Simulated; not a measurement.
**Li₃Au, settings compared**

Run with:

```bash
dft run input.yaml --threads 1 --pin off --max-ram 2560MiB --backend cpu --events-out ev --progress --plain --runs-dir out
```

input.yaml:

```yaml
crystal:
  lattice:
    - [3.691813, 0.0, 0.0]
    - [0.0, 3.691813, 0.0]
    - [0.0, 0.0, 3.691813]
  atoms:
    - { symbol: Au, position: [0.0, 0.0, 0.0] }
    - { symbol: Li, position: [0.0, 0.5, 0.5] }
    - { symbol: Li, position: [0.5, 0.0, 0.5] }
    - { symbol: Li, position: [0.5, 0.5, 0.0] }
  symmetry: { tolerance: 0.0003 }
kpoints:
  mp_grid: { grid: [5, 5, 5], shift: [0, 0, 0] }
magnetization:
  spin_polarized: false
scf:
  occupations: { method: fermi_dirac }
hamiltonian:
  pseudopotentials: { kind: paw }
  xc: pbe
basis:
  ecutwfc: 420
output:
  forces: true
  stress: true
  eigenvalues: true
```

Origin of the cell: a known structure type with other elements, at an estimated volume, so it need not be a known compound.

The smearing width isn't typed, so it takes its default of 0.1 eV.

Output of this run (shortened):

```
SCF iter   1: F=—  HF=-13764.460395 eV  Δρ=1.12e-3  dr2=3.15e-4
SCF iter   2: F=—  HF=-13764.460786 eV  Δρ=5.38e-4  dr2=6.14e-5
SCF iter   3: F=—  HF=-13764.460829 eV  Δρ=1.63e-4  dr2=1.10e-5
SCF iter   4: F=—  HF=-13764.460832 eV  Δρ=5.63e-5  dr2=1.83e-6
SCF iter   5: F=-13764.460832 eV  HF=-13764.460832 eV  Δρ=1.08e-5  dr2=5.17e-8
SCF iter   6: F=-13764.460832 eV  HF=-13764.460832 eV  Δρ=1.78e-6  dr2=1.46e-9
SCF 1 converged in 6 iterations: F = -13764.460832 eV  dr2 = 1.46e-9
SCF converged after 6 iterations
Free energy (F): -13764.460832 eV
Harris-Foulkes:  -13764.460832 eV  (|F-HF|=1.20e-10)
Internal energy: -13764.390534 eV  (E = F + TS)
E sigma→0 (E₀):  -13764.425683 eV
Entropy (-TS):   -0.070298 eV (-17.574 meV/atom)
Fermi energy:    9.234310 eV
--- Per-component energies (eV) ---
  E_band       = -624.270598
  E_kinetic    = 677.554487
  E_local      = -3015.679179  (includes V_loc(G=0)·N_el)
  E_nonlocal   = -27.818206
  E_hartree    = 1230.630245
  E_xc         = -263.288847
  E_vxc        = -320.800743  (∫ρ·V_xc dr)
  E_paw        = -9768.984163  (= ΣΔE_a)
  E_vpaw       = -398.790516  (= ΣTr[D̂ρ^β])
  E_aug_tail   = 0.001522  (compensation charges beyond the density's cutoff)
  E_ewald      = -2596.806392
  E_smearing   = -0.070298  (= −TS)
  Σ components = -13764.460832   (vs F -13764.460832, Δ=0.00e0)
--- Forces (eV/Å), atoms counted from 1 ---
  atom   1  Au    -0.000000     0.000000    -0.000000
  atom   2  Li     0.000000    -0.000000     0.000000
  atom   3  Li     0.000000    -0.000000     0.000000
  atom   4  Li     0.000000    -0.000000     0.000000
  max |Σ_I F_I| component: 0.0 eV/Å
--- Stress (GPa, compression-positive) ---
       12.674532      -0.000000       0.000000
        0.000000      12.674532       0.000000
        0.000000       0.000000      12.674532
  P = ⅓ Tr σ = 12.6745 GPa (126.745 kbar)
```

The same input was run again with these changes:

1. `scf.convergence.dr2_threshold` default → 1.0e-11; `basis.ecutwfc` 420 → "40.4 Ry"
2. `scf.mixing.preconditioner` default → ldos; `scf.initial_density.chi_scale` default → 0.1; `basis.ecutrho_ratio` default → 6
3. `basis.ecutwfc` 420 → "29.4 Ry"
4. `scf.occupations` { method: fermi_dirac } → { method: fixed }; `scf.max_iter` default → 80

```
 run        end  SCF iterations  P (GPa)  max force component (eV/Å)  moment (μB)  ΔE(σ→0) (meV/atom)
base  converged               6    12.67                       0.000            –                   0
   1  converged               8    12.68                       0.000            –               -0.52
   2  converged               9    12.67                       0.000            –                0.02
   3  converged               6    12.68                       0.000            –                0.12
   4  converged               8    12.88                       0.000            –               99.80
```

Energies are compared only where functional, datasets, charge and starting cell are the same.

Not properties of the system: run 4 (fixed occupations whatever the gap).

Caveats of the base run: no spin-orbit coupling, though heavy elements are present; the k mesh is coarse if the cell is a metal.

Run 3: the cutoff lies below the datasets' advice.

The base run took 0.84 s on 1 thread of Intel(R) Xeon(R) Platinum 8488C (Sapphire Rapids), with other jobs on the host, peak memory 0.34 GiB, from the program's own first density.
